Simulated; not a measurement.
TaO2, before and after

The guess for TaO2 was made by a generator: sheets of the YO2 type stacked in turn (P6_3/mmc, No. 194) (elements of the layers in order: TaO2 (YO2 type), TaO2 (YO2 type)). A sheet's type names the database crystal that the layer was cut from.

start.xyz

```xyz
6
Lattice="3.1865 0.0000 0.0000 -1.5932 2.7596 0.0000 0.0000 0.0000 9.4725" Properties=species:S:1:pos:R:3 pbc="T T T"
Ta    0.0000    0.0000    0.0000
Ta    0.0000    0.0000    4.7363
O     0.0000    1.8397    8.4094
O     1.5932    0.9199    1.0631
O     0.0000    1.8397    5.7994
O     1.5932    0.9199    3.6731
```

Level of theory: DFT PBE+D3(BJ), scalar-relativistic, plane waves, PAW. Cutoff 420 eV, Gaussian smearing, Γ-centred meshes. Cell and atoms relax first on a coarse mesh and then on a finer one. In between, the cell is made exact in the group found at 0.06 Å. In metals the finer mesh still leaves noise of several meV/atom or more. The steps can't lower the symmetry of their start. No spin polarisation.

end.xyz

```xyz
6
Lattice="3.0253 0.0000 0.0000 -1.5126 2.6200 0.0000 0.0000 0.0000 10.2972" Properties=species:S:1:pos:R:3 pbc="T T T"
Ta    0.0000    0.0000    0.0000
Ta    0.0000    0.0000    5.1486
O     0.0000    1.7466    9.1720
O     1.5126    0.8733    1.1252
O     0.0000    1.7466    6.2738
O     1.5126    0.8733    4.0234
```

The symmetry stays P6_3/mmc (No. 194). The volume per atom shrinks by 2.0 %, from 13.9 to 13.6 Å³. The shortest distance goes from 2.12 Å (Ta–O) to 2.08 Å (Ta–O). The ratio c/a of the conventional cell changes by a factor of 1.14.

```json
{
 "Volume per atom": "13.6 Å³",
 "Density": "8.7 g/cm³",
 "Energy over the elements": "−2.27 eV/atom",
 "Gap on the 15×15×4 mesh of the 6-atom cell": "0 eV (a metal)"
}
```

Energies over the elements count from the elements' standard structures at the same level (O₂ as a molecule), with no fitted energy shifts. It lies below the elements, which doesn't yet make it stable against other compounds or structures.

The last run used Gaussian smearing of 0.10 eV. Spin–orbit coupling, which can matter for Ta, is left out. A structure relaxed within its symmetry needn't be a true minimum. In all, the 3 runs took 65 s on 1 thread of Intel(R) Xeon(R) 6975P-C (Granite Rapids), on a shared host.
